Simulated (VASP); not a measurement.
# CuI: convergence, G0W0 on PBE

CuI, P4/nmm (no. 129), 4 atoms in the cell. PBE, GW; PAW potentials I_GW, Cu_GW (PBE set). VASP 6.6.1.

Wanted: quasiparticle gap at the zone centre within 0.1 eV; correction of the gap between the band edges on the mesh within 0.1 eV.

GW scheme: G0W0; Iterations: 1.

Correction of the gap between the band edges on the mesh: the quasiparticle gap less the starting one, each between the band edges on the mesh, wherever they lie.

POSCAR:
```
CuI
1.0
    4.0901961900      0.0000000000      0.0000000000
    0.0000000000      4.0901961900      0.0000000000
    0.0000000000      0.0000000000      6.5514580400
I Cu
2 2
Direct
    0.0000000000      0.5000000000      0.7430343600
    0.5000000000      0.0000000000      0.2569656400
    0.0000000000      0.0000000000      0.0000000000
    0.5000000000      0.5000000000      0.0000000000
```

The series start from Grid for exchange (PRECFOCK): Normal; Response cutoff (eV): 100; Band count (at most all that the basis holds): filled + 1.5 x plane waves under ENCUTGW; Orbital cutoff (eV): 300; k mesh: 3 3 2; Frequency points: 48; Groups of k points: 2. Each series keeps the choices made before it, and each single choice may use up half of a tolerance. Times cover all steps of a run.

## Grid for exchange (PRECFOCK)

| Grid for exchange (PRECFOCK) | Quasiparticle gap at the zone centre (eV) | Correction of the gap between the band edges on the mesh (eV) | Time (s) |
|---|---|---|---|
| Normal | 2.96 | 1.17 | 70 |
| Fast | 2.94 | 1.15 | 46 |
| Low | 2.94 | 1.15 | 46 |

Chosen: Low, the fastest of those that stay within half of the tolerance.

## Response cutoff (eV)

| Response cutoff (eV) | Quasiparticle gap at the zone centre (eV) | Correction of the gap between the band edges on the mesh (eV) | Time (s) |
|---|---|---|---|
| 50 | 3.19 | 1.41 | 24 |
| 75 | 3.01 | 1.22 | 32 |
| 100 | 2.94 | 1.15 | 46 |
| 130 | 2.90 | 1.11 | 72 |
| 160 (reference) | 2.88 | 1.09 | 123 |

Chosen: 130, the loosest value from which every tighter one stays within half of the tolerance.

## Band count (at most all that the basis holds)

| Band count (at most all that the basis holds) | Quasiparticle gap at the zone centre (eV) | Correction of the gap between the band edges on the mesh (eV) | Time (s) |
|---|---|---|---|
| filled + 0.15 x plane waves under ENCUTGW | 2.97 | 1.18 | 22 |
| filled + 0.3 x plane waves under ENCUTGW | 2.89 | 1.11 | 28 |
| filled + 0.6 x plane waves under ENCUTGW | 2.89 | 1.10 | 37 |
| filled + 1.0 x plane waves under ENCUTGW | 2.89 | 1.10 | 56 |
| filled + 1.5 x plane waves under ENCUTGW | 2.90 | 1.11 | 72 |
| filled + 2.0 x plane waves under ENCUTGW (reference) | 2.91 | 1.12 | 85 |

Chosen: filled + 0.3 x plane waves under ENCUTGW.

## Orbital cutoff (eV)

| Orbital cutoff (eV) | Quasiparticle gap at the zone centre (eV) | Correction of the gap between the band edges on the mesh (eV) | Time (s) |
|---|---|---|---|
| 250 | 3.11 | 1.01 | 23 |
| 300 | 2.89 | 1.11 | 28 |
| 400 | 2.69 | 1.08 | 39 |
| 500 (reference) | 2.67 | 1.08 | 64 |

Chosen: 400.

## k mesh

| k mesh | Quasiparticle gap at the zone centre (eV) | Correction of the gap between the band edges on the mesh (eV) | Time (s) |
|---|---|---|---|
| 2 2 1 | 2.44 | 0.80 | 20 |
| 3 3 2 | 2.69 | 1.08 | 39 |
| 4 4 2 (reference) | 2.71 | 1.10 | 98 |

Chosen: 3 3 2.

## Frequency points

| Frequency points | Quasiparticle gap at the zone centre (eV) | Correction of the gap between the band edges on the mesh (eV) | Time (s) |
|---|---|---|---|
| 8 | 2.71 | 1.10 | 63 |
| 16 | 2.73 | 1.12 | 80 |
| 32 | 2.69 | 1.08 | 42 |
| 48 | 2.69 | 1.08 | 39 |
| 72 | 2.66 | 1.06 | 43 |
| 96 (reference) | 2.61 | 1.00 | 47 |

Chosen: 96; the next looser run is off by more than half of the tolerance, so convergence isn't shown beyond this value.

## Groups of k points

| Groups of k points | Quasiparticle gap at the zone centre (eV) | Correction of the gap between the band edges on the mesh (eV) | Time (s) |
|---|---|---|---|
| 2 | 2.61 | 1.00 | 47 |
| 4 | 2.61 | 1.00 | 51 |

Chosen: 2; no other choice that stays within half of the tolerance saves 30 % of the time.

Also changed on the way: bands in all (NBANDS): 128.

A joint check of all choices isn't shown.

## The input

INCAR.step1:
```
ALGO = Normal
EDIFF = 1E-8
ENCUT = 400
GGA = PE
ISMEAR = 0
KPAR = 2
LASPH = True
LCHARG = False
LREAL = False
LWAVE = True
NELM = 150
PREC = Accurate
SIGMA = 0.05
```

INCAR.step2, as INCAR.step1 but for:
```
- ALGO = Normal
- NELM = 150
+ ALGO = Exact
+ ISTART = 1
+ LOPTICS = True
+ NBANDS = 128
+ NELM = 1
```

INCAR.step3:
```
ALGO = EVGW0
ENCUT = 400
ENCUTGW = 130
GGA = PE
ISMEAR = 0
ISTART = 1
KPAR = 2
LASPH = True
LCHARG = False
LREAL = False
LWAVE = False
NBANDS = 128
NBANDSGW = 22
NELMGW = 1
NOMEGA = 96
PREC = Accurate
PRECFOCK = Low
SIGMA = 0.05
```

KPOINTS:
```
k-points
0
Gamma
  3 3 2
```

Commands (each step's output is kept before the next begins):
```
cat potpaw_PBE.64/I_GW/POTCAR potpaw_PBE.64/Cu_GW/POTCAR > POTCAR
cp INCAR.step1 INCAR
mpirun -np 4 vasp_std > vasp.out
cp INCAR.step2 INCAR
mpirun -np 4 vasp_std > vasp.out
cp INCAR.step3 INCAR
mpirun -np 4 vasp_std > vasp.out
```

Limits: this is another structure than the stable one of the compound; spin-orbit coupling is left out, which can change the gap by several tenths of an eV or more with I; the sum over empty states is short: their number is 0.3 times that of the plane waves under the response cutoff; odd meshes miss points of the zone boundary, so the band edges on them can be other ones than on even meshes.

The chosen input took VASP 6.6.1 47 s on 4 cores (Intel Xeon 6975P-C (Granite Rapids)), a shared host.
